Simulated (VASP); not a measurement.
# KCl (Fm-3m) in VASP: notebook

The runs below take KCl through relaxation of volume and atoms at fixed shape, single point, with LDA.

Everything below comes from runs of VASP 6.6.1. Logs are shortened: lines on timing, memory, paths and dates and some standing lists are left out, and cuts for length are marked.

**Measured values to compare with.**

A printed reference work, monograph reports, for a bulk crystal of KCl: band gap 8.68 eV.

How close the calculation comes is told below.

## (1) The cell of the first run

It takes space group Fm-3m (No. 225, cubic). Conventional cell: a = 6.293 Å, b = 6.293 Å, c = 6.293 Å, α = 90.00°, β = 90.00°, γ = 90.00°. Within 4.1 Å of K (site symmetry m-3m) lie 6 Cl at 3.15 Å. Cl (site symmetry m-3m) has 6 K at 3.15 Å within 4.1 Å.

## (2) Relaxation of volume and atoms at fixed shape, LDA

INCAR reads:

```
  PREC = Accurate
  ENCUT = 500
  EDIFF = 1E-7
  ISMEAR = -1
  SIGMA = 0.01
  LREAL = F
  LASPH = T
  NELM = 120
  ALGO = Normal
  ISIF = 8
  LWAVE = F
  LCHARG = F
  GGA = CA
  IBRION = 2
  NSW = 60
  EDIFFG = -0.03
  GGA_COMPAT = F
  NELMIN = 4
```

KPOINTS reads:

```
regular mesh
0
Gamma
  6 6 6
```

POSCAR reads:

```
KCl
1.0
    0.0000000000      3.1464700000      3.1464700000
    3.1464700000      0.0000000000      3.1464700000
    3.1464700000      3.1464700000      0.0000000000
K Cl
1 1
Direct
    0.0000000000      0.0000000000      0.0000000000
    0.5000000000      0.5000000000      0.5000000000
```

Potentials or basis: VASP PAW LDA potentials, release 64 (K_sv, Cl).

On the command line:

```console
$ cat potpaw_LDA.64/K_sv/POTCAR potpaw_LDA.64/Cl/POTCAR > POTCAR
$ mpirun -np 1 vasp_std > vasp.out
```

OUTCAR:

```text
PREC = Accurate
   ENCUT = 500
   EDIFF = 1E-7
   ISMEAR = -1
   LREAL = F
   LASPH = T
   NELM = 120
   ISIF = 8
   GGA = CA
   IBRION = 2
   NSW = 60
   EDIFFG = -0.03
   NELMIN = 4

 ion  position               nearest neighbor table
   1  0.000  0.000  0.000-   2 3.15   2 3.15   2 3.15   2 3.15   2 3.15   2 3.15
   2  0.500  0.500  0.500-   1 3.15   1 3.15   1 3.15   1 3.15   1 3.15   1 3.15

  LATTYP: Found a face centered cubic cell.
 ALAT       =     6.2929400000

  Lattice vectors:

 A1 = (   0.0000000000,   3.1464700000,   3.1464700000)
 A2 = (   3.1464700000,   0.0000000000,   3.1464700000)
 A3 = (   3.1464700000,   3.1464700000,   0.0000000000)

Analysis of symmetry for initial positions (statically):
=====================================================================
 Subroutine PRICEL returns:
 Original cell was already a primitive cell.

 Routine SETGRP: Setting up the symmetry group for a
 face centered cubic supercell.

 Subroutine GETGRP returns: Found 48 space group operations
 (whereof 48 operations were pure point group operations)
 out of a pool of 48 trial point group operations.

The static configuration has the point symmetry O_h .

Analysis of symmetry for dynamics (positions and initial velocities):
=====================================================================
 Subroutine PRICEL returns:
 Original cell was already a primitive cell.

 Routine SETGRP: Setting up the symmetry group for a
 face centered cubic supercell.

 Subroutine GETGRP returns: Found 48 space group operations
 (whereof 48 operations were pure point group operations)
 out of a pool of 48 trial point group operations.

The dynamic configuration has the point symmetry O_h .

 Subroutine INISYM returns: Found 48 space group operations
 (whereof 48 operations are pure point group operations),
 and found     1 'primitive' translations

----------------------------------------------------------------------------------------

                                     Primitive cell

  volume of cell :      62.3018

  direct lattice vectors                    reciprocal lattice vectors
     0.000000000  3.146470000  3.146470000    -0.158908237  0.158908237  0.158908237
     3.146470000  0.000000000  3.146470000     0.158908237 -0.158908237  0.158908237
     3.146470000  3.146470000  0.000000000     0.158908237  0.158908237 -0.158908237

  length of vectors
     4.449780548  4.449780548  4.449780548     0.275237140  0.275237140  0.275237140

  position of ions in fractional coordinates (direct lattice)
[... 63 lines left out ...]
   ICHARG =      2    charge: 1-file 2-atom 10-const
   ISPIN  =      1    spin polarized calculation?
   LNONCOLLINEAR =      F non collinear calculations
   LSORBIT =      F    spin-orbit coupling
   LASPH  =      T    aspherical Exc in radial PAW
   ENCUT  =  500.0 eV  36.75 Ry    6.06 a.u.   8.11  8.11  8.11*2*pi/ulx,y,z
   NELM   =    120;   NELMIN=  4; NELMDL= -5     # of ELM steps
   EDIFF  = 0.1E-06   stopping-criterion for ELM
   LREAL  =      F    real-space projection
   EDIFFG = -.3E-01   stopping-criterion for IOM
   NSW    =     60    number of steps for IOM
   IBRION =      2    ionic relax: 0-MD 1-quasi-New 2-CG
   NFREE  =      1    steps in history (QN), initial steepest desc. (CG)
   ISIF   =      8    stress and relaxation
   ISYM   =      2    0-nonsym 1-usesym 2-fastsym
   POTIM  = 0.5000    time-step for ionic-motion
   TEBEG  =    0.0;   TEEND  =   0.0 temperature during run
   PSTRESS=    0.0 pullay stress
   NELECT =      16.0000    total number of electrons
   NUPDOWN=      -1.0000    fix difference up-down
   EMIN   =  10.00;   EMAX   =-10.00  energy-range for DOS
   EFERMI =   0.00;   METHOD = LEGACY
   ISMEAR =    -1;   SIGMA  =   0.01  broadening in eV -4-tet -1-fermi 0-gaus
   EFERMI_NEDOS =   21; number of points for ismear=-14 and -15
   IALGO  =     38    algorithm
   IMIX   =      4    mixing-type and parameters
     AMIX     =   0.40;   BMIX     =  1.00
     AMIX_MAG =   1.60;   BMIX_MAG =  1.00
  volume/ion in A,a.u.               =      31.15       210.22
  Fermi-wavevector in a.u.,A,eV,Ry     =   1.040594  1.966437 14.732871  1.082835
  Thomas-Fermi vector in A             =   2.175177
   LORBIT       =      0    0 simple, 1 ext, 2 COOP (PROOUT), +10 PAW based schemes
   GGA     = CA    functional components
   LHFCALC =     F    Hartree Fock is set to
   AEXX    =    0.0000 exact exchange contribution
   IVDW    =     0    specifies the selected vdW correction
   LEPSILON=     F    determine dielectric tensor
   LRPA    =     F    only Hartree local field effects (RPA)
 conjugate gradient relaxation of ions
 non-spin polarized calculation
  energy-cutoff  :      500.00
  volume of cell :       62.30
 maximum number of plane-waves:      1596
   NGX = 17   NGY = 17   NGZ = 17

--------------------------------------- Ionic step        1  -------------------------------------------

 number of electron      16.0000002 magnetization

 Free energy of the ion-electron system (eV)
  ---------------------------------------------------
  ext. energy  EPLUGINS =         0.00000000
  ---------------------------------------------------
  free energy    TOTEN  =        -7.36965656 eV

  energy without entropy =       -7.36965656  energy(sigma->0) =       -7.36965656

------------------------ aborting loop because EDIFF is reached ----------------------------------------

  FORCE on cell =-STRESS in cart. coord.  units (eV):
  Direction    XX          YY          ZZ          XY          YZ          ZX
  --------------------------------------------------------------------------------------
  -------------------------------------------------------------------------------------
  Total       -0.7495413     -0.7495413     -0.7495413      0.0000000     -0.0000000     -0.0000000
  in kB      -19.2754884    -19.2754884    -19.2754884      0.0000000     -0.0000000     -0.0000000
  external PRESSURE =     -19.2754884 kB  Pullay stress =       0.0000000 kB
[... 59 lines left out ...]
--------------------------------------- Ionic step        3  -------------------------------------------

 number of electron      16.0000000 magnetization

 Free energy of the ion-electron system (eV)
  ---------------------------------------------------
  ext. energy  EPLUGINS =         0.00000000
  ---------------------------------------------------
  free energy    TOTEN  =        -7.40948353 eV

  energy without entropy =       -7.40948353  energy(sigma->0) =       -7.40948353

 E-fermi :  -1.4462     XC(G=0):  -8.5186

 val. band max:       -1.6599835584   @ k =   0.0000   0.0000   0.0000
 cond. band min:       3.4262426499   @ k =   0.0000   0.0000   0.0000
 fundamental gap:      5.0862262083
 Fermi energy:        -1.4461884611

 k-point     1 :       0.0000    0.0000    0.0000
  band No.  band energies     occupation
      1     -28.2792      2.00000
      2     -13.8086      2.00000
      3     -11.9794      2.00000
      4     -11.9794      2.00000
      5     -11.9794      2.00000
      6      -1.6600      2.00000
      7      -1.6600      2.00000
      8      -1.6600      2.00000
      9       3.4262      0.00000
     10       6.4499      0.00000
     11       6.4499      0.00000
     12       6.4499      0.00000
[... 252 lines left out ...]
  FREE ENERGIE OF THE ION-ELECTRON SYSTEM (eV)
  ---------------------------------------------------
  free  energy   TOTEN  =        -7.4094835319 eV

  energy  without entropy=       -7.4094835319  energy(sigma->0) =       -7.40948353

 reached required accuracy - stopping structural energy minimisation
```

OSZICAR:

```text
N       E                     dE             d eps       ncg     rms          rms(c)
DAV:   1     0.107734295498E+03    0.10773E+03   -0.70493E+03   384   0.117E+03
DAV:   2    -0.607575202784E+00   -0.10834E+03   -0.98935E+02   468   0.294E+02
DAV:   3    -0.740168665255E+01   -0.67941E+01   -0.67541E+01   484   0.642E+01
[... 27 lines left out ...]
DAV:   5    -0.740945126225E+01   -0.50116E-03   -0.23049E-03   636   0.212E-01    0.732E-02
DAV:   6    -0.740947460103E+01   -0.23339E-04   -0.87549E-05   456   0.105E-01    0.246E-02
DAV:   7    -0.740948390543E+01   -0.93044E-05   -0.44994E-06   560   0.244E-02    0.802E-03
DAV:   8    -0.740948353566E+01    0.36977E-06   -0.22405E-06   632   0.102E-02    0.129E-03
DAV:   9    -0.740948353187E+01    0.37933E-08   -0.24629E-08   308   0.151E-03
   3 F= -.74094835E+01 E0= -.74094835E+01  d E =-.398270E-01
```

CONTCAR:

```text
KCl
   1.00000000000000
     0.0000000000000000    3.0462346241545983    3.0462346241545983
     3.0462346241545983    0.0000000000000000    3.0462346241545983
     3.0462346241545983    3.0462346241545983    0.0000000000000000
  K               Cl
     1     1
Direct
     0.0000000000000000    0.0000000000000000    0.0000000000000000
     0.5000000000000000    0.5000000000000000    0.5000000000000000

  0.00000000E+00  0.00000000E+00  0.00000000E+00
  0.00000000E+00  0.00000000E+00  0.00000000E+00
```

Run time: 21 s. Hardware: 1 thread of Intel Xeon 8481C, shared host; peak memory 0.16 GiB.

What came out:

```
Free energy                           : -7.4095 eV
Relaxed volume                        : 28.27 Å³/atom
Relaxed cell                          : a = 4.308 Å, b = 4.308 Å, c = 4.308 Å, α = 60.00°, β = 60.00°, γ = 60.00°
Space group after relaxing (to 0.1 Å) : Fm-3m (No. 225)
Energy gained by relaxing             : 19.9 meV/atom
Ionic steps                           : 3
Pressure after relaxing               : -0.1 GPa
Band gap on the k mesh                : 5.09 eV
```

Step by step:
| step | energy change (eV) | largest force (eV/Å) | pressure (GPa) | volume (Å³) |
| --- | --- | --- | --- | --- |
| 1 | 0.0000 | 0.0000 | -1.93 | 62.30 |
| 2 | -0.0310 | 0.0000 | -1.01 | 58.98 |
| 3 | -0.0398 | 0.0000 | -0.10 | 56.54 |

Final structure:
```
K Cl
1.0
     0.00000    3.04623    3.04623
     3.04623    0.00000    3.04623
     3.04623    3.04623    0.00000
K Cl
1 1
Direct
  0.00000 0.00000 0.00000
  0.50000 0.50000 0.50000
```

## (3) Single point, LDA

This run uses another cell than the first one, of 28.07 Å³/atom.

INCAR reads:

```
SYSTEM = KCl
PREC = Accurate
ENCUT = 500
EDIFF = 1E-6
ISMEAR = -1
SIGMA = 0.01
LREAL = .False.
LASPH = .True.
NELM = 120
ALGO = Normal
ISIF = 2
LWAVE = .False.
LCHARG = .False.
GGA = CA
NBANDS = 15
GGA_COMPAT = .False.
```

KPOINTS reads:

```
Automatic mesh
0
Gamma
  6 6 6
  0 0 0
```

POSCAR reads:

```
KCl
1.0
    0.0000000000      3.0392732389      3.0392732389
    3.0392732389      0.0000000000      3.0392732389
    3.0392732389      3.0392732389      0.0000000000
K Cl
1 1
Direct
    0.0000000000      0.0000000000      0.0000000000
    0.5000000000      0.5000000000      0.5000000000
```

Potentials or basis: VASP PAW LDA potentials, release 64 (K_sv, Cl).

On the command line:

```console
$ cat potpaw_LDA.64/K_sv/POTCAR potpaw_LDA.64/Cl/POTCAR > POTCAR
$ mpirun -np 1 vasp_std > vasp.out
```

It took 5.5 s on 1 thread of Intel Xeon 8481C, shared host; peak memory 0.16 GiB.

The run converged. Its results:

```
Free energy            : -7.4076 eV
Pressure               : 0.1 GPa
Band gap on the k mesh : 5.11 eV
```

Levels at points of the mesh, in eV from the valence-band top:
```csv
k point,band 5,band 6,band 7,band 8,band 9,band 10,band 11,band 12
"(0.00, 0.00, 0.00)",-10.31,0.00,0.00,0.00,5.11,8.11,8.11,8.11
"(0.50, 0.00, 0.00)",-9.98,-1.34,-0.44,-0.44,7.48,8.65,10.60,10.60
"(0.50, 0.50, 0.00)",-10.40,-0.76,-0.25,-0.25,6.04,8.46,10.23,10.27
```

## (4) How close it comes

Step 3. A measured gap of KCl is 8.68 eV (a printed reference work, monograph); the calculated 5.11 eV misses it by -3.57 eV. The value is that of LDA, without temperature or zero-point motion. Semilocal functionals fall short of measured gaps as a rule.
